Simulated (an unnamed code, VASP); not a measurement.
**One calculation of GePt, two programs**

Contents of INCAR:

```
PREC = Accurate
ENCUT = 600
EDIFF = 1E-6
ISMEAR = 0
SIGMA = 0.1
LREAL = False
LASPH = True
NELM = 100
ALGO = Normal
ISIF = 3
LWAVE = False
LCHARG = False
GGA = PE
IBRION = 2
NSW = 100
EDIFFG = -0.01
```

Contents of KPOINTS:

```
regular mesh
0
Gamma
  18 18 18
```

Contents of POSCAR:

```
GePt
1.0
    3.1922617432      0.0000000000      0.0000000000
    0.0000000000      3.1922617432      0.0000000000
    0.0000000000      0.0000000000      3.1922617432
Ge Pt
1 1
Direct
    0.5000000000      0.5000000000      0.5000000000
    0.0000000000      0.0000000000      0.0000000000
```

Input for the unnamed code:

```yaml
crystal:
  lattice:
    - [3.1922617432, 0.0, 0.0]
    - [0.0, 3.1922617432, 0.0]
    - [0.0, 0.0, 3.1922617432]
  atoms:
    - { symbol: Ge, position: [0.5, 0.5, 0.5] }
    - { symbol: Pt, position: [0.0, 0.0, 0.0] }
basis:
  ecutwfc: 420
kpoints:
  mp_grid: { grid: [18, 18, 18] }
hamiltonian:
  xc: pbe
scf:
  occupations: { method: gaussian, width: 0.1 }
output:
  forces: true
  stress: true
  eigenvalues: true
  write_density: true
  write_potential: true
  elf: true
  volumetric_format: npy
relax:
  adjacent_minimum: "off"
  f_tol: 0.01
  max_steps: 80
  cell: { stress_tol: 0.05 }
```

Change from the starting cell: species swapped into the FePt type (P4/mmm, No. 123).

Alike in both runs: task relaxation of cell and atoms; functional PBE; k mesh 18 × 18 × 18; occupations gaussian, width 0.1 eV; no spin polarisation.

|  | VASP | unnamed code |
| --- | --- | --- |
| version | VASP 6.6.1 | unnamed code |
| potentials or method | VASP PAW PBE potentials, release 64 (Ge_d, Pt) | scalar-relativistic, plane waves, PAW |
| plane-wave cutoff (eV) | 600 | 420 |
| valence electrons in the cell | 24 | 32 |

|  | VASP | unnamed code | unnamed code less VASP |
| --- | --- | --- | --- |
| gap on the k mesh at the Fermi level, each at its own relaxed structure (eV) | none | none | - |
| relaxed volume (Å³/atom) | 16.25 | 16.24 | -0.007 |
| relaxed cell length with the largest relative difference (Å) | 3.191 | 3.191 | -0.0004 |

A gap of «none» marks a metal or a gap that the smearing closes. The two sets of potentials don't hold the same shells in valence.

Spin-orbit coupling is left out, which matters for the levels of Pt.

Time and hardware:

- unnamed code: 67 s of wall time on 1 thread of an Intel Xeon at 2.5 GHz (Skylake/Cascade Lake), started by `dft run input.yaml --threads 1 --pin off --max-ram 2560MiB --backend cpu --events-out ev --progress --plain --runs-dir out`.

Each time is that of a single run on a host shared with other jobs, which can slow it. The unnamed code's time covers its whole relaxation, of 4 steps. The unnamed code was a development build. These times show the scale of the cost.
